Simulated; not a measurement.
**Al9 slab: relaxing the atoms and single point**

Aim: for Al9 slab, 3 runs in a chain (relaxing the atoms and single point).

Method: DFT PBE, scalar-relativistic, plane waves, PAW, and further levels as typed in the inputs.

## 1. Starting point

Symmetry: P-3m1, No. 164, trigonal system. The conventional cell has a = 2.864 Å, b = 2.864 Å, c = 36.706 Å, α = 90.00°, β = 90.00°, γ = 120.00°. Al (site symmetry 3m) has 9 Al at 2.86 Å as nearest neighbours. Al (site symmetry 3m) has 12 Al at 2.86 Å as nearest neighbours. Al (site symmetry -3m) has 12 Al at 2.86 Å as nearest neighbours.

Structure file:

```
CELL_PARAMETERS angstrom
2.86378 0.00000 0.00000
-1.43189 2.48011 0.00000
0.00000 0.00000 36.70615
ATOMIC_POSITIONS crystal
Al 0.00000 0.00000 0.24519
Al 0.33333 0.66667 0.30889
Al 0.66667 0.33333 0.37260
Al 0.00000 0.00000 0.43630
Al 0.33333 0.66667 0.50000
Al 0.66667 0.33333 0.56370
Al 0.00000 0.00000 0.62740
Al 0.33333 0.66667 0.69111
Al 0.66667 0.33333 0.75481
```

## 2. Relaxing the atoms: Al9 slab, no spin

File input.yaml:

```yaml
crystal:
  lattice:
    - [2.8637824638, 0.0, 0.0]
    - [-1.4318912319, 2.4801083646, 0.0]
    - [0.0, 0.0, 36.7061487217]
  atoms:
    - { symbol: Al, position: [0.0, 0.0, 0.2451905284] }
    - { symbol: Al, position: [0.3333333333, 0.6666666667, 0.3088928963] }
    - { symbol: Al, position: [0.6666666667, 0.3333333333, 0.3725952642] }
    - { symbol: Al, position: [0.0, 0.0, 0.4362976321] }
    - { symbol: Al, position: [0.3333333333, 0.6666666667, 0.5] }
    - { symbol: Al, position: [0.6666666667, 0.3333333333, 0.5637023679] }
    - { symbol: Al, position: [0.0, 0.0, 0.6274047358] }
    - { symbol: Al, position: [0.3333333333, 0.6666666667, 0.6911071037] }
    - { symbol: Al, position: [0.6666666667, 0.3333333333, 0.7548094716] }
  periodic: [true, true, false]
scf:
  occupations: { method: gaussian, width: 0.05 }
  n_extra_bands: 30
output:
  forces: true
  stress: false
  write_density: true
  write_potential: true
  elf: true
  volumetric_format: npy
kpoints:
  mp_grid: { grid: [18, 18, 1] }
hamiltonian:
  xc: pbe
relax:
  f_tol: 0.01
  max_steps: 100
```

Command:

```bash
$ dft run input.yaml --threads 8 --pin off --max-ram 20480MiB --backend cpu --events-out ev --progress --plain --runs-dir out
```

The program printed:

```text
Warning: crystal.periodic: the lattice vector that does not repeat stood 0.000° off the slab's normal, 36.706 Å along it as the deck builds it. The run solves the slab on a vector along the normal, 61.212 Å long, with every atom where it was (on the deck's vector they left 18.00 Å outside them, and the widest stretch free of ions among them is 2.34 Å). A fractional position that the run reports is one of the run's cell, which starts as this one, and not of the deck's: it goes into a deck with that cell's vectors. The slab on that cell runs as it stands in a deck that lists each atom with its symbol and moment, types crystal.periodic and leaves out crystal.checkpoint, crystal.saddle_side, crystal.structure_sha256, crystal.space_group, crystal.setting, crystal.reduce_to_primitive, crystal.supercell, crystal.defects and each atom's wyckoff. Where those keys changed the vectors of the plane, lay the indices of each lattice_plane and lattice_line anew on these rows. Along the normal they count this vector already. An outside_sphere can name other atoms there (type this run's as sites). In the order of the run's atom list the slab is: crystal.lattice: [[2.8637824638, 0.0, 0.0], [-1.4318912319, 2.4801083646, 0.0], [0.0, -0.0, 61.21229744098957]]; position: [0.0, 0.0, 0.1470292796848357]; position: [0.3333333333, 0.6666666667, 0.1852286070718858]; position: [0.6666666667, 0.3333333333, 0.22342793445893586]; position: [0.0, 0.0, 0.26162726184598595]; position: [0.3333333333, 0.6666666667, 0.299826589233036]; position: [0.6666666667, 0.3333333333, 0.3380259166200861]; position: [0.0, 0.0, 0.37622524400713614]; position: [0.3333333333, 0.6666666667, 0.4144245713941862]; position: [0.6666666667, 0.3333333333, 0.4526238987812363];
Warning: RAYON_NUM_THREADS=8 ignored (pool sized by the plan → 8); use --threads N
crystal.periodic: the lattice vector that does not repeat stood 0.000° off the slab's normal, 36.706 Å along it as the deck builds it. The run solves the slab on a vector along the normal, 61.212 Å long, with every atom where it was (on the deck's vector they left 18.00 Å outside them, and the widest stretch free of ions among them is 2.34 Å). A fractional position that the run reports is one of the run's cell, which starts as this one, and not of the deck's: it goes into a deck with that cell's vectors. The slab on that cell runs as it stands in a deck that lists each atom with its symbol and moment, types crystal.periodic and leaves out crystal.checkpoint, crystal.saddle_side, crystal.structure_sha256, crystal.space_group, crystal.setting, crystal.reduce_to_primitive, crystal.supercell, crystal.defects and each atom's wyckoff. Where those keys changed the vectors of the plane, lay the indices of each lattice_plane and lattice_line anew on these rows. Along the normal they count this vector already. An outside_sphere can name other atoms there (type this run's as sites). In the order of the run's atom list the slab is: crystal.lattice: [[2.8637824638, 0.0, 0.0], [-1.4318912319, 2.4801083646, 0.0], [0.0, -0.0, 61.21229744098957]]; position: [0.0, 0.0, 0.1470292796848357]; position: [0.3333333333, 0.6666666667, 0.1852286070718858]; position: [0.6666666667, 0.3333333333, 0.22342793445893586]; position: [0.0, 0.0, 0.26162726184598595]; position: [0.3333333333, 0.6666666667, 0.299826589233036]; position: [0.6666666667, 0.3333333333, 0.3380259166200861]; position: [0.0, 0.0, 0.37622524400713614]; position: [0.3333333333, 0.6666666667, 0.4144245713941862]; position: [0.6666666667, 0.3333333333, 0.4526238987812363];
scf.n_extra_bands = 30 over 14 filled bands (N_el = 27.0): the run solves 44 bands
Engine: dft, x86_64-unknown-linux-gnu
Pseudopotentials: kind: paw
Pseudopotential: Al, paw, valence charge 3, recommended cutoff 420 eV (normal), Al.paw
Functional definition: PBE
  parameter kappa = 0.804
  parameter beta = 0.06672455060314922
  exchange = pbe_x(kappa = kappa, mu = beta*pi^2/3)
  correlation = pbe_c(beta = beta)
Crystal: 9 atoms, lattice volume = 434.760 Å³
Basis set: ecut = 420 eV, 8521 PW (Γ), exchange–correlation on 40×40×864 points (8 copies of the dense FFT grid, shifted against one another)
Bands: 44, of which v1, the nominal top of the filled ones, is band 14 counted from 1 (13 counted from 0)
Symmetry: 12 space group operations
Space group: P-3m1 (ITA 164), of the structure as read, at distance tolerance 7.6e-5 Å
k-points: 37 of 324
Non-local potential: Al, projectors of the file, l = 0: 2, l = 1: 2, l = 2: 1
PAW form: soft (Blöchl's): semilocal exchange-correlation on the pseudo side does not see the compensation charge
PAW one-centre angular grid: Al, 110 points (default); XC on 64 Gauss nodes
Initial density: superposition of atomic densities (neutral atoms: chi_scale 0, normalization atom), corrected by the library's trained network
Initial wavefunctions: pseudopotential atomic-orbital guess
Functional: x = pbe(κ = 0.804, μ = 0.2195149727645171), c = pbe(β = 0.06672455060314922)
SCF iter   1: F=—  HF=-4836.805545 eV  |F-HF|=—  |Δ(HF+E_count)|=         —  Δρ=7.81e-4  dr2=2.98e-2  ethr=1.77e-3  ⟨swp⟩=12.3  Hψ=14433  notcnv=0  defer=563
preconditioner: auto → LDOS  [metal: Δε(μ)=0.026 eV  Ē_g=10.298 eV  σ=0.050 eV  W_gap=0.28  n_scr=32 (ndim 8)  ℏωp=9.3 eV  f_vac=0.611  D(μ)=3.52/eV (n_scr^D=22)  β→1.0]
SCF iter   2: F=—  HF=-4836.804522 eV  |F-HF|=—  |Δ(HF+E_count)|=   1.02e-3  Δρ=2.86e-4  dr2=3.12e-3  ethr=1.10e-4  ⟨swp⟩=2.8  Hψ=2545  notcnv=0  defer=787
SCF iter   3: F=—  HF=-4836.804438 eV  |F-HF|=—  |Δ(HF+E_count)|=   8.38e-5  Δρ=9.74e-5  dr2=4.02e-4  ethr=1.16e-5  ⟨swp⟩=2.8  Hψ=1350  notcnv=0  defer=787
SCF iter   4: F=—  HF=-4836.804469 eV  |F-HF|=—  |Δ(HF+E_count)|=   3.02e-5  Δρ=2.15e-5  dr2=1.18e-5  ethr=1.49e-6  ⟨swp⟩=2.5  Hψ=1457  notcnv=0  defer=785
iter 5 did not close the SCF: its close was put off for the readings that it lacked (scf_convergence_deferred on its scf_iter line)
SCF iter   5: F=-4836.804471 eV  HF=-4836.804471 eV  |F-HF|=1.10e-7  |Δ(HF+E_count)|=   2.55e-6  Δρ=4.70e-6  dr2=2.34e-7  ethr=4.38e-8  ⟨swp⟩=2.8  Hψ=1480  notcnv=0  defer=785
SCF iter   6: F=-4836.804471 eV  HF=-4836.804471 eV  |F-HF|=3.79e-8  |Δ(HF+E_count)|=   2.44e-7  Δρ=1.09e-6  dr2=1.68e-8  ethr=8.67e-10  ⟨swp⟩=11.1  Hψ=8453  notcnv=0
SCF 1 converged in 6 iterations: F = -4836.804471 eV  dr2 = 1.68e-8
relax step   1: F+E_penalty+E_count = -4836.80447141 eV  Δ(F+E_penalty+E_count) = +0.000e0 eV  max|allowed force component| = 9.338e-2 eV/Å  Δτ_max = 0.0000 Å  (6 SCF iters, dr2 threshold 2.50e-6 eV, accepted)
Initial density: handed on by an earlier stage of this run
Initial wavefunctions: those handed on with the density
iter 1 solved again at ethr=1.76e-4 eV; its pass at ethr=3.10e-3 eV (dr2=4.76e-2 eV) is discarded
SCF iter   1: F=—  HF=-4836.808251 eV  |F-HF|=—  |Δ(HF+E_count)|=         —  Δρ=7.32e-4  dr2=4.44e-2  ethr=1.76e-4  ⟨swp⟩=2.6  Hψ=5914  notcnv=0  defer=873
preconditioner: auto → LDOS  [metal: Δε(μ)=0.012 eV  Ē_g=10.315 eV  σ=0.050 eV  W_gap=0.14  n_scr=32 (ndim 8)  ℏωp=9.3 eV  f_vac=0.611  D(μ)=3.61/eV (n_scr^D=22)  β→1.0]
SCF iter   2: F=—  HF=-4836.806074 eV  |F-HF|=—  |Δ(HF+E_count)|=   2.18e-3  Δρ=2.01e-4  dr2=7.64e-4  ethr=1.65e-4  ⟨swp⟩=1.5  Hψ=894  notcnv=0  defer=873
SCF iter   3: F=—  HF=-4836.806241 eV  |F-HF|=—  |Δ(HF+E_count)|=   1.67e-4  Δρ=7.67e-5  dr2=4.04e-4  ethr=2.83e-6  ⟨swp⟩=2.5  Hψ=1401  notcnv=0  defer=873
SCF iter   4: F=—  HF=-4836.806192 eV  |F-HF|=—  |Δ(HF+E_count)|=   4.88e-5  Δρ=2.50e-5  dr2=3.84e-5  ethr=1.50e-6  ⟨swp⟩=2.0  Hψ=1322  notcnv=0  defer=873
SCF iter   5: F=—  HF=-4836.806193 eV  |F-HF|=—  |Δ(HF+E_count)|=   7.10e-7  Δρ=1.08e-5  dr2=5.57e-6  ethr=1.42e-7  ⟨swp⟩=3.1  Hψ=1468  notcnv=0  defer=873
SCF iter   6: F=-4836.806192 eV  HF=-4836.806193 eV  |F-HF|=2.64e-7  |Δ(HF+E_count)|=   3.77e-8  Δρ=2.59e-6  dr2=3.77e-7  ethr=2.02e-9  ⟨swp⟩=12.9  Hψ=8546  notcnv=0
SCF 2 converged in 6 iterations: F = -4836.806192 eV  dr2 = 3.77e-7
relax step   2: F+E_penalty+E_count = -4836.80619235 eV  Δ(F+E_penalty+E_count) = -1.721e-3 eV  max|allowed force component| = 4.024e-2 eV/Å  Δτ_max = 0.0433 Å  (6 SCF iters, dr2 threshold 5.45e-7 eV, accepted)
SCF iter   1: F=—  HF=-4836.806724 eV  |F-HF|=—  |Δ(HF+E_count)|=         —  Δρ=1.83e-4  dr2=2.27e-3  ethr=9.06e-5  ⟨swp⟩=4.6  Hψ=3218  notcnv=0  defer=873
preconditioner: auto → LDOS  [metal: Δε(μ)=0.013 eV  Ē_g=10.304 eV  σ=0.050 eV  W_gap=0.15  n_scr=32 (ndim 8)  ℏωp=9.3 eV  f_vac=0.611  D(μ)=3.57/eV (n_scr^D=22)  β→1.0]
SCF iter   2: F=—  HF=-4836.806544 eV  |F-HF|=—  |Δ(HF+E_count)|=   1.80e-4  Δρ=5.90e-5  dr2=4.03e-5  ethr=8.41e-6  ⟨swp⟩=2.1  Hψ=2303  notcnv=0  defer=873
SCF iter   3: F=—  HF=-4836.806530 eV  |F-HF|=—  |Δ(HF+E_count)|=   1.42e-5  Δρ=1.79e-5  dr2=1.78e-5  ethr=1.49e-7  ⟨swp⟩=3.4  Hψ=1819  notcnv=0  defer=873
SCF iter   4: F=—  HF=-4836.806530 eV  |F-HF|=—  |Δ(HF+E_count)|=   1.49e-7  Δρ=8.62e-6  dr2=3.20e-6  ethr=6.61e-8  ⟨swp⟩=1.1  Hψ=782  notcnv=0  defer=873
SCF iter   5: F=—  HF=-4836.806530 eV  |F-HF|=—  |Δ(HF+E_count)|=   4.69e-7  Δρ=1.63e-6  dr2=1.45e-7  ethr=1.19e-8  ⟨swp⟩=2.2  Hψ=1148  notcnv=0  defer=873
SCF iter   6: F=-4836.806530 eV  HF=-4836.806530 eV  |F-HF|=1.51e-8  |Δ(HF+E_count)|=   3.73e-8  Δρ=5.74e-7  dr2=7.06e-9  ethr=3.75e-10  ⟨swp⟩=12.6  Hψ=7389  notcnv=0
SCF 3 converged in 6 iterations: F = -4836.806530 eV  dr2 = 7.06e-9
relax step   3: F+E_penalty+E_count = -4836.80653029 eV  Δ(F+E_penalty+E_count) = -3.379e-4 eV  max|allowed force component| = 1.083e-3 eV/Å  Δτ_max = 0.0107 Å  (6 SCF iters, dr2 threshold 1.01e-7 eV, accepted)
iter 1 solved again at ethr=2.75e-11 eV; its pass at ethr=3.10e-3 eV (dr2=7.43e-9 eV) is discarded
SCF iter   1: F=—  HF=-4836.806577 eV  |F-HF|=—  |Δ(HF+E_count)|=         —  Δρ=1.12e-6  dr2=7.76e-9  ethr=2.75e-11  ⟨swp⟩=2.9  Hψ=5166  notcnv=0  defer=873
preconditioner: auto → LDOS  [metal: Δε(μ)=0.014 eV  Ē_g=10.303 eV  σ=0.050 eV  W_gap=0.15  n_scr=32 (ndim 8)  ℏωp=9.3 eV  f_vac=0.611  D(μ)=3.56/eV (n_scr^D=22)  β→1.0]
SCF iter   2: F=-4836.806530 eV  HF=-4836.806530 eV  |F-HF|=2.03e-9  |Δ(HF+E_count)|=   4.70e-5  Δρ=1.17e-6  dr2=1.72e-8  ethr=2.75e-11  ⟨swp⟩=12.5  Hψ=7318  notcnv=0
SCF 4 converged in 2 iterations: F = -4836.806530 eV  dr2 = 1.72e-8
relax step   4: F+E_penalty+E_count = -4836.80653028 eV  Δ(F+E_penalty+E_count) = +5.943e-9 eV  max|allowed force component| = 1.078e-3 eV/Å  Δτ_max = 0.0000 Å  (2 SCF iters, accepted)
NSCF: frozen V_eff on 37 k-points
the search or the solves at the SCF's close seem to have found levels that the self-consistency loop had missed (the run counts 1). By its estimate they hold under 1e-12 electrons; where the run keeps them, the occupations were computed again with them
SCF converged after 2 iterations
Free energy (F): -4836.806530 eV
Harris-Foulkes:  -4836.806530 eV  (|F-HF|=2.03e-9)
Internal energy: -4836.802077 eV  (E = F + TS)
E sigma→0 (E₀):  -4836.804304 eV
Entropy (-TS):   -0.004453 eV (-0.495 meV/atom)
Fermi energy:    -4.070394 eV
--- Per-component energies (eV) ---
  E_band       = -225.273964
  E_kinetic    = 200.653886
  E_local      = -77152.916956  (includes V_loc(G=0)·N_el)
  E_nonlocal   = 93.243897
  E_hartree    = 38461.970586
  E_xc         = -355.204913
  E_vxc        = -257.395569  (∫ρ·V_xc dr)
  E_paw        = -4205.829424  (= ΣΔE_a)
  E_vpaw       = -32.787419  (= ΣTr[D̂ρ^β])
  E_aug_tail   = -0.000020  (compensation charges beyond the density's cutoff)
  E_ewald      = 38121.280866
  E_smearing   = -0.004453  (= −TS)
  E_closure    = 0.000000  (closes the sum)
  Σ components = -4836.806530   (vs F -4836.806530, Δ=0.00e0)
--- Forces (eV/Å), atoms counted from 1 ---
  atom   1  Al    -0.00000000    -0.00000000    -0.00006553
  atom   2  Al     0.00000000    -0.00000000    -0.00027843
  atom   3  Al     0.00000000     0.00000000     0.00107765
  atom   4  Al    -0.00000000     0.00000000     0.00000695
  atom   5  Al     0.00000000     0.00000000     0.00000000
  atom   6  Al     0.00000000    -0.00000000    -0.00000695
  atom   7  Al     0.00000000    -0.00000000    -0.00107765
  atom   8  Al     0.00000000     0.00000000     0.00027843
  atom   9  Al     0.00000000     0.00000000     0.00006553
  max |Σ_I F_I| component: 1.27e-17 eV/Å
--- Band table (eV; the first three rows and the last of 37) ---
  k-point 0: bands = ["-15.0679", "-14.8380", "-14.4455", "-13.9005", "-13.2335", "-12.4409", "-11.4907", "-10.4042", "-9.1695", "-8.0024", "-6.5437", "-5.0617", "-3.5589", "-2.1146", "-0.9217", "-0.2324", "0.2463", "0.7138", "1.1567", "1.8174", "2.5140", "3.1766", "3.9899", "4.8507", "5.6701", "6.5093", "6.6876", "6.6876", "6.6927", "6.6927", "6.8726", "6.8726", "6.8834", "6.8834", "7.1957", "7.1957", "7.2067", "7.2067", "7.4354", "7.6399", "7.6399", "7.6472", "7.6472", "8.1430"]
  k-point 1: bands = ["-14.9937", "-14.7639", "-14.3716", "-13.8269", "-13.1601", "-12.3679", "-11.4181", "-10.3319", "-9.0971", "-7.9331", "-6.4741", "-4.9930", "-3.4912", "-2.0477", "-0.8532", "-0.1609", "0.3172", "0.7852", "1.2267", "1.8826", "2.5803", "3.2386", "4.0401", "4.8968", "5.0379", "5.2349", "5.5678", "5.6141", "5.7038", "5.8062", "6.0597", "6.1385", "6.4246", "6.5999", "6.6980", "6.9841", "7.1207", "7.1514", "7.1687", "7.4586", "7.5312", "7.7087", "7.7625", "7.9105"]
  k-point 2: bands = ["-14.7714", "-14.5419", "-14.1502", "-13.6061", "-12.9402", "-12.1491", "-11.2004", "-10.1154", "-8.8802", "-7.7252", "-6.2658", "-4.7877", "-3.2900", "-1.8502", "-0.6517", "0.0506", "0.5259", "0.9944", "1.4297", "2.0568", "2.7441", "3.0290", "3.2483", "3.3270", "3.6915", "3.8857", "4.3815", "4.5145", "4.6640", "4.8582", "5.1612", "5.1944", "5.2201", "5.6627", "5.9035", "5.9952", "6.2287", "6.3073", "6.4675", "6.5801", "6.7152", "6.8934", "7.0154", "7.4484"]
  k-point 36: bands = ["-7.2845", "-7.2809", "-7.2809", "-7.0787", "-7.0716", "-7.0716", "-6.7480", "-6.7480", "-6.6082", "-6.2688", "-6.1533", "-6.1533", "-5.7509", "-5.5734", "-5.5734", "-5.2993", "-4.6879", "-4.6879", "-3.4876", "-3.4876", "-3.2895", "-2.5796", "-2.5796", "-2.4331", "-1.3678", "-1.3678", "-1.2617", "-0.4496", "-0.4496", "-0.4047", "1.0526", "1.0526", "1.0729", "2.4229", "2.4229", "2.4235", "4.0856", "4.0856", "4.9557", "5.7346", "5.9140", "5.9140", "6.9633", "7.1015"]
  the weakly bound empty levels are not read free of the cell's end (no_gap_told)
--- Relaxed structure (4 steps of the walk, 4 accepted, 0 SCFs on fresh bases) ---
  F+E_penalty+E_count = -4836.80653028 eV   max|allowed force component| = 1.078e-3 eV/Å
  cell:  # Å, volume = 434.7598 Å³
    - [2.8637824638212526, 0.0, 0.0]
    - [-1.4318912319106263, 2.4801083645815947, 0.0]
    - [0.0, 0.0, 61.21229744098957]
  atoms:
    - { symbol: Al, position: [5.39719486797085e-19, -4.1904977920496226e-33, 0.14737043368935954] }
    - { symbol: Al, position: [0.3333333333333333, 0.6666666666666666, 0.18576170154428154] }
    - { symbol: Al, position: [0.6666666666666666, 0.3333333333333333, 0.22359444275012666] }
    - { symbol: Al, position: [1.899144905754905e-19, -8.772147059541076e-34, 0.26174730585136624] }
    - { symbol: Al, position: [0.3333333333333333, 0.6666666666666666, 0.299826589233036] }
    - { symbol: Al, position: [0.6666666666666666, 0.3333333333333333, 0.3379058726147058] }
    - { symbol: Al, position: [-2.634228772850048e-19, 1.2971273192960738e-33, 0.3760587357159453] }
    - { symbol: Al, position: [0.3333333333333333, 0.6666666666666666, 0.41389147692179046] }
    - { symbol: Al, position: [0.6666666666666666, 0.3333333333333333, 0.45228274477671243] }
```

It took 19 s on 8 threads of Intel Xeon Platinum 8488C (Sapphire Rapids), shared host; peak memory 1.5 GiB.

Step by step:

```csv
step,E - E(step 1) (eV/cell),largest force component (eV/Å)
1,0.0000,0.0934
2,-0.0017,0.0402
3,-0.0021,0.0011
4,-0.0021,0.0011
```

Step 1 is the start.

|  | before | after | change |
| --- | --- | --- | --- |
| a (Å) | 2.864 | 2.864 | +0.0 % |
| b (Å) | 2.864 | 2.864 | -0.0 % |
| γ (°) | 120.00 | 120.00 | +0.0 % |
| thickness between outer atoms (Å) | 18.706 | 18.664 | -0.2 % |

Along c the cell is not periodic, so the sheet has no images above or below.

Density in a lattice plane of the grid's cell (edges 2.86 and 61.21 Å, at 0.000 of the third edge), which holds Al.

Values in e/Å³, 12 rows by 6 columns:
```
0.00 0.00 0.00 0.00 0.00 0.00
0.00 0.00 0.00 0.00 0.00 0.00
0.00 0.00 0.00 0.00 0.00 0.00
0.00 0.00 0.00 0.00 0.00 0.00
0.00 0.00 0.00 0.00 0.00 0.00
0.00 0.00 0.00 0.00 0.00 0.00
0.17 0.19 0.21 0.20 0.21 0.19
0.16 0.18 0.21 0.21 0.21 0.18
0.17 0.20 0.19 0.17 0.19 0.20
0.21 0.20 0.17 0.16 0.17 0.20
0.00 0.00 0.00 0.00 0.00 0.00
0.00 0.00 0.00 0.00 0.00 0.00
```
Columns run along the first of these edges and rows up along the second, over one cell in 6 and 12 even steps from the bottom left corner. Atoms in the plane (fractional): Al at (0.00, 0.15), Al at (0.00, 0.26), Al at (1.00, 0.38).

ELF in the same plane.

Ten even steps from '0' (0.00) to '9' (0.64):
```
000000
000000
000000
000000
000000
000000
000000
000000
000000
000000
899899
998789
888788
899799
578787
358985
619991
000000
000000
000000
```
Columns run along the first of these edges and rows up along the second, over one cell in 6 and 20 even steps from the bottom left corner. Atoms in the plane (fractional): Al at (0.00, 0.15), Al at (0.00, 0.26), Al at (1.00, 0.38).

Both are smooth fields of the valence electrons: close to the nuclei they are not physical.

Maxima of ELF outside the ion cores: 0.77 beside Al, off the lines to its neighbours, 1.1 Å from Al; 0.65 on the Al–Al line, 1.2 Å from Al.

(Part 1 of 2 ends here.)
